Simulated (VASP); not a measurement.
# Hf (Im-3m) in VASP: further runs, part 2 of 2

VASP 6.6.1. The steps go on from the part before.

## 3. Electric field gradients, PBE

Input file INCAR:

```
SYSTEM = Hf
PREC     = Accurate       ! precision mode
ENCUT    = 520            ! plane-wave cutoff, eV
EDIFF    = 1E-8           ! SCF threshold, eV
ISMEAR   = -1             ! smearing method
SIGMA    = 0.08           ! smearing width, eV
LREAL    = .False.        ! projectors in reciprocal space
LASPH    = .True.         ! aspherical terms in the spheres
NELM     = 100            ! most SCF steps
ALGO     = Normal         ! electronic algorithm
ISIF     = 2              ! what is computed and relaxed
LWAVE    = .False.        ! write WAVECAR
LCHARG   = .False.        ! write CHGCAR
GGA      = PE             ! functional
LEFG     = .True.       
NBANDS   = 11             ! bands
```

Input file KPOINTS:

```
regular mesh
0
Gamma
  16 16 16
  0 0 0
```

Input file POSCAR:

```
Hf
1.0
   -1.7735988343      1.7735988343      1.7735988343
    1.7735988343     -1.7735988343      1.7735988343
    1.7735988343      1.7735988343     -1.7735988343
Hf
1
Direct
    0.0000000000      0.0000000000      0.0000000000
```

Potentials or basis: VASP PAW PBE potentials, release 64 (Hf_pv).

The run is started by

```console
$ cat potpaw_PBE.64/Hf_pv/POTCAR > POTCAR
$ mpirun -np 1 vasp_std > vasp.out
```

OUTCAR:

```text
SYSTEM = Hf
   PREC = Accurate
   ENCUT = 520
   EDIFF = 1E-8
   ISMEAR = -1
   LREAL = .False.
   LASPH = .True.
   NELM = 100
   ISIF = 2
   GGA = PE

 ion  position               nearest neighbor table
   1  0.000  0.000  0.000-

  LATTYP: Found a body centered cubic cell.
 ALAT       =     3.5471976686

  Lattice vectors:

 A1 = (  -1.7735988343,   1.7735988343,   1.7735988343)
 A2 = (   1.7735988343,  -1.7735988343,   1.7735988343)
 A3 = (   1.7735988343,   1.7735988343,  -1.7735988343)

Analysis of symmetry for initial positions (statically):
=====================================================================
 Subroutine PRICEL returns:
 Original cell was already a primitive cell.

 Routine SETGRP: Setting up the symmetry group for a
 body centered cubic supercell.

 Subroutine GETGRP returns: Found 48 space group operations
 (whereof 48 operations were pure point group operations)
 out of a pool of 48 trial point group operations.

The static configuration has the point symmetry O_h .

Analysis of symmetry for dynamics (positions and initial velocities):
=====================================================================
 Subroutine PRICEL returns:
 Original cell was already a primitive cell.

 Routine SETGRP: Setting up the symmetry group for a
 body centered cubic supercell.

 Subroutine GETGRP returns: Found 48 space group operations
 (whereof 48 operations were pure point group operations)
 out of a pool of 48 trial point group operations.

The dynamic configuration has the point symmetry O_h .

 Subroutine INISYM returns: Found 48 space group operations
 (whereof 48 operations are pure point group operations),
 and found     1 'primitive' translations

[... 152 lines left out ...]
      4      -2.4525      2.00000
      5       6.1244      0.00000
      6       6.1244      0.00000
      7       6.1244      0.00000
      8       8.9115      0.00000
      9       8.9115      0.00000
     10      17.8890      0.00000
     11      17.8890      0.00000
[... 309 lines left out ...]
 k-point    24 :       0.2500    0.1875    0.0000
  band No.  band energies     occupation
      1     -25.8786      2.00000
      2     -25.4983      2.00000
      3     -25.3014      2.00000
      4       1.4266      2.00000
      5       4.1346      1.99315
      6       4.6349      0.71753
      7       8.3293      0.00000
      8       9.6363      0.00000
      9      11.0639      0.00000
     10      15.6167      0.00000
     11      17.8726      0.00000

 [... further k-points ...]
[... 5 lines left out ...]
  --------------------------------------------------------------------------------------
  -------------------------------------------------------------------------------------
  Total       -0.0470724     -0.0470724     -0.0470724      0.0000000     -0.0000000     -0.0000000
  in kB       -3.3794836     -3.3794836     -3.3794836      0.0000000     -0.0000000     -0.0000000
  external PRESSURE =      -3.3794836 kB  Pullay stress =       0.0000000 kB

 VOLUME and BASIS-vectors are now :
 -----------------------------------------------------------------------------
  energy-cutoff  :      520.00
  volume of cell :       22.32
      direct lattice vectors                 reciprocal lattice vectors
    -1.773598834  1.773598834  1.773598834     0.000000000  0.281912680  0.281912680
     1.773598834 -1.773598834  1.773598834     0.281912680  0.000000000  0.281912680
     1.773598834  1.773598834 -1.773598834     0.281912680  0.281912680  0.000000000

 POSITION                                       TOTAL-FORCE (eV/Angst)
 -----------------------------------------------------------------------------------
      0.00000      0.00000      0.00000        -0.000000      0.000000      0.000000
 -----------------------------------------------------------------------------------
    total drift:                                0.000000      0.000000      0.000000

  FREE ENERGIE OF THE ION-ELECTRON SYSTEM (eV)
  ---------------------------------------------------
  free  energy   TOTEN  =        -9.7635353713 eV

  energy  without entropy=       -9.7234646402  energy(sigma->0) =       -9.74350001

 Electric field gradients (V/A^2)
---------------------------------------------------------------------
 ion       V_xx      V_yy      V_zz      V_xy      V_xz      V_yz
---------------------------------------------------------------------
   1      -0.000     0.000     0.000    -0.000    -0.000    -0.000
---------------------------------------------------------------------

 Electric field gradients after diagonalization (V/A^2)
 (convention: |V_zz| > |V_xx| > |V_yy|)
----------------------------------------------------------------------
 ion       V_xx      V_yy      V_zz     asymmetry (V_yy - V_xx)/ V_zz
----------------------------------------------------------------------
   1       0.000     0.000    -0.001       0.000
----------------------------------------------------------------------

           NMR quadrupolar parameters

 Cq : quadrupolar parameter    Cq=e*Q*V_zz/h
 eta: asymmetry parameters     (V_yy - V_xx)/ V_zz
 Q  : nuclear electric quadrupole moment in mb (millibarn)
----------------------------------------------------------------------
 ion       Cq(MHz)       eta       Q (mb)
----------------------------------------------------------------------
   1      -0.000       0.000       1.000
----------------------------------------------------------------------
```

OSZICAR:

```text
N       E                     dE             d eps       ncg     rms          rms(c)
DAV:   1     0.125563689974E+02    0.12556E+02   -0.57100E+03  3214   0.841E+02
DAV:   2    -0.964555612170E+01   -0.22202E+02   -0.21515E+02  3986   0.154E+02
DAV:   3    -0.101027055457E+02   -0.45715E+00   -0.44745E+00  3958   0.149E+01
DAV:   4    -0.101045718083E+02   -0.18663E-02   -0.18660E-02  3618   0.120E+00
DAV:   5    -0.101045825529E+02   -0.10745E-04   -0.10745E-04  4136   0.757E-02    0.450E+01
DAV:   6    -0.984945611214E+01    0.25513E+00   -0.21693E-01  3517   0.346E+00    0.261E+01
DAV:   7    -0.976721683735E+01    0.82239E-01   -0.30143E-01  3598   0.394E+00    0.115E+00
DAV:   8    -0.976351691241E+01    0.36999E-02   -0.19966E-02  3577   0.102E+00    0.773E-02
DAV:   9    -0.976353072611E+01   -0.13814E-04   -0.22999E-04  4128   0.141E-01    0.503E-02
DAV:  10    -0.976353536072E+01   -0.46346E-05   -0.17704E-05  3769   0.338E-02    0.312E-02
DAV:  11    -0.976353544276E+01   -0.82049E-07   -0.20892E-06  3813   0.109E-02    0.185E-03
DAV:  12    -0.976353542714E+01    0.15621E-07   -0.33619E-08  3738   0.175E-03    0.255E-03
DAV:  13    -0.976353536794E+01    0.59200E-07   -0.12836E-09  2204   0.314E-04    0.379E-05
DAV:  14    -0.976353537126E+01   -0.33182E-08   -0.15432E-10  2009   0.116E-04
   1 F= -.97635354E+01 E0= -.97435000E+01  d E =-.400707E-01
```

stdout:

```text
POSCAR found type information on POSCAR Hf
 POSCAR found :  1 types and       1 ions
 scaLAPACK will be used
 LDA part: xc-table for (Slater+PW92), standard interpolation
 POSCAR, INCAR and KPOINTS ok, starting setup
 FFT: planning ... GRIDC
 FFT: planning ... GRID_SOFT
 FFT: planning ... GRID
 WAVECAR not read
 entering main loop
ion   1
```

Run time: 12 s. Hardware: 1 thread of Intel Xeon 6975P-C (Granite Rapids), shared host; peak memory 0.16 GiB.

What came out:

```yaml
Free_energy: -9.7635 eV
Pressure: -0.3 GPa
Band_gap_on_the_k_mesh: none (metal or under the smearing width)
```

Levels at points of the mesh, in eV from the Fermi level:
```csv
k point,band 2,band 3,band 4,band 5,band 6,band 7,band 8,band 9
"(0.00, 0.00, 0.00)",-29.82,-29.82,-7.04,1.54,1.54,1.54,4.32,4.32
"(0.50, 0.00, 0.00)",-30.09,-29.82,-3.38,-0.49,1.08,4.15,5.16,7.63
"(0.50, 0.50, 0.50)",-30.40,-30.40,-2.58,-2.58,6.80,6.80,6.80,7.25
```

Electric field gradients, principal values (V/Å²):
| atom | Vxx | Vyy | Vzz |
| --- | --- | --- | --- |
| 1 Hf | 0.000 | 0.000 | -0.001 |

Spin-orbit coupling is left out, which matters for the levels of Hf.

## 4. Electric field gradients, PBE (volume scaled by 0.98, PAW files)

Input file INCAR:

```
PREC = Accurate
ENCUT = 520
EDIFF = 1E-8
ISMEAR = -1
SIGMA = 0.08
LREAL = F
LASPH = T
NELM = 100
ALGO = Normal
ISIF = 2
LWAVE = F
LCHARG = F
GGA = PE
LEFG = T
NBANDS = 11
```

Input file KPOINTS:

```
Automatic mesh
0
Gamma
  16 16 16
```

Input file POSCAR:

```
Hf
1.0
   -1.7616951278      1.7616951278      1.7616951278
    1.7616951278     -1.7616951278      1.7616951278
    1.7616951278      1.7616951278     -1.7616951278
Hf
1
Direct
    0.0000000000      0.0000000000      0.0000000000
```

Potentials or basis: VASP PAW PBE potentials, release 64 (Hf_pv).

The run is started by

```console
$ cat potpaw_PBE.64/Hf_pv/POTCAR > POTCAR
$ mpirun -np 1 vasp_std > vasp.out
```

OUTCAR:

```text
PREC = Accurate
   ENCUT = 520
   EDIFF = 1E-8
   ISMEAR = -1
   LREAL = F
   LASPH = T
   NELM = 100
   ISIF = 2
   GGA = PE

 ion  position               nearest neighbor table
   1  0.000  0.000  0.000-

  LATTYP: Found a body centered cubic cell.
 ALAT       =     3.5233902556

  Lattice vectors:

 A1 = (  -1.7616951278,   1.7616951278,   1.7616951278)
 A2 = (   1.7616951278,  -1.7616951278,   1.7616951278)
 A3 = (   1.7616951278,   1.7616951278,  -1.7616951278)

Analysis of symmetry for initial positions (statically):
=====================================================================
 Subroutine PRICEL returns:
 Original cell was already a primitive cell.

 Routine SETGRP: Setting up the symmetry group for a
 body centered cubic supercell.

 Subroutine GETGRP returns: Found 48 space group operations
 (whereof 48 operations were pure point group operations)
 out of a pool of 48 trial point group operations.

The static configuration has the point symmetry O_h .

Analysis of symmetry for dynamics (positions and initial velocities):
=====================================================================
 Subroutine PRICEL returns:
 Original cell was already a primitive cell.

 Routine SETGRP: Setting up the symmetry group for a
 body centered cubic supercell.

 Subroutine GETGRP returns: Found 48 space group operations
 (whereof 48 operations were pure point group operations)
 out of a pool of 48 trial point group operations.

The dynamic configuration has the point symmetry O_h .

 Subroutine INISYM returns: Found 48 space group operations
 (whereof 48 operations are pure point group operations),
 and found     1 'primitive' translations

----------------------------------------------------------------------------------------

                                     Primitive cell

  volume of cell :      21.8702

  direct lattice vectors                    reciprocal lattice vectors
    -1.761695128  1.761695128  1.761695128     0.000000000  0.283817553  0.283817553
     1.761695128 -1.761695128  1.761695128     0.283817553  0.000000000  0.283817553
     1.761695128  1.761695128 -1.761695128     0.283817553  0.283817553  0.000000000

  length of vectors
     3.051345469  3.051345469  3.051345469     0.401378632  0.401378632  0.401378632

  position of ions in fractional coordinates (direct lattice)
     0.000000000  0.000000000  0.000000000

  ion indices of the primitive-cell ions
   primitive index   ion index
                 1           1

----------------------------------------------------------------------------------------

 KPOINTS: Automatic mesh

Automatic generation of k-mesh.
 Grid dimensions read from file:
 generate k-points for:   16   16   16

 Generating k-lattice:

  Cartesian coordinates                     Fractional coordinates (reciprocal lattice)
     0.000000000  0.017738597  0.017738597     0.062500000  0.000000000  0.000000000
[... 65 lines left out ...]
   ISIF   =      2    stress and relaxation
   ISYM   =      2    0-nonsym 1-usesym 2-fastsym
   POTIM  = 0.5000    time-step for ionic-motion
   TEBEG  =    0.0;   TEEND  =   0.0 temperature during run
   PSTRESS=    0.0 pullay stress
   NELECT =      10.0000    total number of electrons
   NUPDOWN=      -1.0000    fix difference up-down
   EMIN   =  10.00;   EMAX   =-10.00  energy-range for DOS
   EFERMI =   0.00;   METHOD = LEGACY
   ISMEAR =    -1;   SIGMA  =   0.08  broadening in eV -4-tet -1-fermi 0-gaus
   EFERMI_NEDOS =   21; number of points for ismear=-14 and -15
   IALGO  =     38    algorithm
   IMIX   =      4    mixing-type and parameters
     AMIX     =   0.40;   BMIX     =  1.00
     AMIX_MAG =   1.60;   BMIX_MAG =  1.00
  volume/ion in A,a.u.               =      21.87       147.59
  Fermi-wavevector in a.u.,A,eV,Ry     =   1.261220  2.383360 21.642449  1.590675
  Thomas-Fermi vector in A             =   2.394690
   LORBIT       =      0    0 simple, 1 ext, 2 COOP (PROOUT), +10 PAW based schemes
   GGA     = PE    functional components
   LHFCALC =     F    Hartree Fock is set to
   AEXX    =    0.0000 exact exchange contribution
   IVDW    =     0    specifies the selected vdW correction
   LEPSILON=     F    determine dielectric tensor
   LRPA    =     F    only Hartree local field effects (RPA)
 non-spin polarized calculation
  energy-cutoff  :      520.00
  volume of cell :       21.87
 maximum number of plane-waves:       604
   NGX = 11   NGY = 11   NGZ = 11

 number of electron      10.0000000 magnetization

 number of electron       9.9999999 magnetization

 Free energy of the ion-electron system (eV)
  ---------------------------------------------------
  ext. energy  EPLUGINS =         0.00000000
  ---------------------------------------------------
  free energy    TOTEN  =        -9.76155873 eV

  energy without entropy =       -9.72293542  energy(sigma->0) =       -9.74224707

 E-fermi :   4.7244     XC(G=0): -11.3863

 val. band max:        4.7161113301   @ k =   0.2500   0.2500   0.0000
 cond. band min:       4.7264753331   @ k =   0.3125   0.0000   0.0000
 fundamental gap:      0.0103640030
 Fermi energy:         4.7244191937

 k-point     1 :       0.0000    0.0000    0.0000
  band No.  band energies     occupation
      1     -25.0140      2.00000
      2     -25.0140      2.00000
      3     -25.0140      2.00000
      4      -2.3801      2.00000
      5       6.2779      0.00000
      6       6.2779      0.00000
      7       6.2779      0.00000
      8       9.1237      0.00000
      9       9.1237      0.00000
     10      18.0882      0.00000
     11      18.1234      0.00000
[... 309 lines left out ...]
 k-point    24 :       0.2500    0.1875   -0.0000
  band No.  band energies     occupation
      1     -25.7073      2.00000
      2     -25.3000      2.00000
      3     -25.0895      2.00000
      4       1.5505      2.00000
      5       4.2493      1.99474
      6       4.7674      0.73771
      7       8.5301      0.00000
      8       9.8814      0.00000
      9      11.3485      0.00000
     10      15.9950      0.00000
     11      18.0876      0.00000

 [... further k-points ...]
[... 5 lines left out ...]
  --------------------------------------------------------------------------------------
  -------------------------------------------------------------------------------------
  Total        0.2374847      0.2374847      0.2374847      0.0000000      0.0000000     -0.0000000
  in kB       17.3977836     17.3977836     17.3977836      0.0000000      0.0000000     -0.0000000
  external PRESSURE =      17.3977836 kB  Pullay stress =       0.0000000 kB

 VOLUME and BASIS-vectors are now :
 -----------------------------------------------------------------------------
  energy-cutoff  :      520.00
  volume of cell :       21.87
      direct lattice vectors                 reciprocal lattice vectors
    -1.761695128  1.761695128  1.761695128     0.000000000  0.283817553  0.283817553
     1.761695128 -1.761695128  1.761695128     0.283817553  0.000000000  0.283817553
     1.761695128  1.761695128 -1.761695128     0.283817553  0.283817553  0.000000000

 POSITION                                       TOTAL-FORCE (eV/Angst)
 -----------------------------------------------------------------------------------
      0.00000      0.00000      0.00000         0.000000      0.000000     -0.000000
 -----------------------------------------------------------------------------------
    total drift:                                0.000000      0.000000     -0.000000

  FREE ENERGIE OF THE ION-ELECTRON SYSTEM (eV)
  ---------------------------------------------------
  free  energy   TOTEN  =        -9.7615587306 eV

  energy  without entropy=       -9.7229354153  energy(sigma->0) =       -9.74224707

 Electric field gradients (V/A^2)
---------------------------------------------------------------------
 ion       V_xx      V_yy      V_zz      V_xy      V_xz      V_yz
---------------------------------------------------------------------
   1      -0.000     0.000    -0.000    -0.000    -0.000    -0.000
---------------------------------------------------------------------

 Electric field gradients after diagonalization (V/A^2)
 (convention: |V_zz| > |V_xx| > |V_yy|)
----------------------------------------------------------------------
 ion       V_xx      V_yy      V_zz     asymmetry (V_yy - V_xx)/ V_zz
----------------------------------------------------------------------
   1       0.000     0.000    -0.001       0.000
----------------------------------------------------------------------

           NMR quadrupolar parameters

 Cq : quadrupolar parameter    Cq=e*Q*V_zz/h
 eta: asymmetry parameters     (V_yy - V_xx)/ V_zz
 Q  : nuclear electric quadrupole moment in mb (millibarn)
----------------------------------------------------------------------
 ion       Cq(MHz)       eta       Q (mb)
----------------------------------------------------------------------
   1      -0.000       0.000       1.000
----------------------------------------------------------------------
```

OSZICAR:

```text
N       E                     dE             d eps       ncg     rms          rms(c)
DAV:   1     0.126294435478E+02    0.12629E+02   -0.57475E+03  3222   0.840E+02
DAV:   2    -0.964909858814E+01   -0.22279E+02   -0.21538E+02  3984   0.154E+02
DAV:   3    -0.100877949509E+02   -0.43870E+00   -0.43354E+00  3975   0.148E+01
DAV:   4    -0.100894297578E+02   -0.16348E-02   -0.16342E-02  3601   0.111E+00
DAV:   5    -0.100894383644E+02   -0.86066E-05   -0.86065E-05  3940   0.713E-02    0.453E+01
DAV:   6    -0.984478390155E+01    0.24465E+00   -0.20653E-01  3550   0.339E+00    0.264E+01
DAV:   7    -0.976524687229E+01    0.79537E-01   -0.29507E-01  3592   0.390E+00    0.116E+00
DAV:   8    -0.976153465647E+01    0.37122E-02   -0.19085E-02  3592   0.101E+00    0.807E-02
DAV:   9    -0.976155459876E+01   -0.19942E-04   -0.30515E-04  4077   0.142E-01    0.466E-02
DAV:  10    -0.976155894161E+01   -0.43428E-05   -0.21567E-05  3795   0.366E-02    0.267E-02
DAV:  11    -0.976155874018E+01    0.20143E-06   -0.28825E-06  3778   0.127E-02    0.208E-03
DAV:  12    -0.976155873058E+01    0.96049E-08   -0.43963E-08  3837   0.198E-03
   1 F= -.97615587E+01 E0= -.97422471E+01  d E =-.386233E-01
```

stdout:

```text
POSCAR found type information on POSCAR Hf
 POSCAR found :  1 types and       1 ions
 scaLAPACK will be used
 LDA part: xc-table for (Slater+PW92), standard interpolation
 POSCAR, INCAR and KPOINTS ok, starting setup
 FFT: planning ... GRIDC
 FFT: planning ... GRID_SOFT
 FFT: planning ... GRID
 WAVECAR not read
 entering main loop
ion   1
```

It took 10 s on 1 thread of Intel Xeon 6975P-C (Granite Rapids), shared host; peak memory 0.16 GiB.

Results:

| Item | Value |
| --- | --- |
| Free energy | -9.7616 eV |
| Pressure | 1.7 GPa |
| Band gap on the k mesh | none (metal or under the smearing width) |

Electric field gradients, principal values (V/Å²):
```tsv
atom	Vxx	Vyy	Vzz
1 Hf	0.000	0.000	-0.001
```

## 5. The runs side by side

```csv
task,cell,k mesh for the DOS,occupations for the DOS,gap on the mesh (eV),pressure (GPa)
density of states,as given,24 × 24 × 24,tetrahedron,-,-
electric field gradients,as given,-,-,none,-0.3
electric field gradients,"volume scaled by 0.98, PAW files",-,-,none,1.7
```

Alike in all rows: level PBE; potentials or basis VASP PAW PBE potentials, release 64 (Hf_pv); no spin polarisation; k mesh 16 × 16 × 16; cutoff (eV) 520; smearing fermi-dirac 0.08 eV.

Caveats: tetrahedron occupations give inexact forces and stress in metals (some runs).

Absolute energies hang on the potentials; compare differences alone.
